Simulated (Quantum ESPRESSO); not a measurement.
Here is a Quantum ESPRESSO 7.5 calculation.

File run.py:

```python
import numpy as np
from ase.calculators.espresso import Espresso, EspressoProfile
from ase.io import read

atoms = read('Cu2O.cif')

input_data = {
    'control': {'calculation': 'scf', 'prefix': 'pwscf', 'outdir': './tmp', 'tprnfor': True, 'tstress': True, 'disk_io': 'low'},
    'system': {'ecutwfc': 45.0, 'ecutrho': 360.0, 'nbnd': 31, 'input_dft': 'pw86pbe', 'occupations': 'smearing', 'smearing': 'mv', 'degauss': 0.01469973, 'vdw_corr': 'grimme-d3', 'dftd3_version': 4, 'dftd3_threebody': False},
    'electrons': {'conv_thr': 6e-10, 'electron_maxstep': 120, 'mixing_beta': 0.5},
}
pseudopotentials = {'Cu': 'cu_pbe_v1.2.uspp.F.UPF', 'O': 'o_pbe_v1.2.uspp.F.UPF'}
profile = EspressoProfile(command='pw.x', pseudo_dir='pseudo')
dft = Espresso(profile=profile, input_data=input_data, pseudopotentials=pseudopotentials, kpts=(8, 8, 8), koffset=(0, 0, 0))
atoms.calc = dft

from ase.optimize import FIRE
from ase.filters import FrechetCellFilter
done = FIRE(FrechetCellFilter(atoms), trajectory='opt.traj').run(fmax=0.02, steps=30)
print('converged', done)
print('cell (A)', np.round(atoms.cell.cellpar(), 5))
print(f'energy {atoms.get_potential_energy():.8f} eV')
print('forces (eV/A)')
print(np.round(atoms.get_forces(), 6))
print('stress (eV/A^3, Voigt)')
print(np.round(atoms.get_stress(), 8))
print(f'Fermi level {dft.get_fermi_level():.4f} eV')
```

File Cu2O.cif:

```cif
data_Cu2O
_cell_length_a 3.55166411
_cell_length_b 3.55166411
_cell_length_c 3.55166411
_cell_angle_alpha 60.00000000
_cell_angle_beta 60.00000000
_cell_angle_gamma 60.00000000
_space_group_name_H-M_alt 'P1'
_space_group_name_Hall 'P 1'
_space_group_IT_number 1
loop_
_space_group_symop_operation_xyz
'x,y,z'
loop_
_atom_site_label
_atom_site_type_symbol
_atom_site_symmetry_multiplicity
_atom_site_Wyckoff_symbol
_atom_site_fract_x
_atom_site_fract_y
_atom_site_fract_z
_atom_site_occupancy
Cu1 Cu 1 a 0.2500000000 0.2500000000 0.2500000000 1
Cu2 Cu 1 a 0.7500000000 0.7500000000 0.7500000000 1
O1 O 1 a 0.0000000000 0.0000000000 0.0000000000 1
```

Potentials or basis: GBRV 1.5 PBE.

The run is started by

```bash
$ OMP_NUM_THREADS=1 python run.py
```

(1) Predict the relaxed cell.

(2) Predict the relaxed volume.

(3) What does it give for the band gap on the k mesh?

(4) Predict the space group after relaxing (to 0.05 Å).

Answers

(1) a = 3.654 Å, b = 3.654 Å, c = 3.654 Å, α = 60.00°, β = 60.00°, γ = 60.00°.

(2) 11.50 Å³/atom.

(3) none (metal or under the smearing width).

(4) Fm-3m (No. 225).

Caveat: the potentials were made for another functional, which shifts forces and pressure; the run has no spin polarisation; semilocal functionals often make such compounds metallic where correlation or magnetic order opens a gap, which also shifts bond lengths; pairwise dispersion overbinds metals, which lowers pressure and volume.

Time and hardware: the Quantum ESPRESSO run behind this (3 atoms in its input) took 17 min of wall time on one thread of Intel Xeon Platinum 8488C (Sapphire Rapids). The host was shared, so the time is rough.
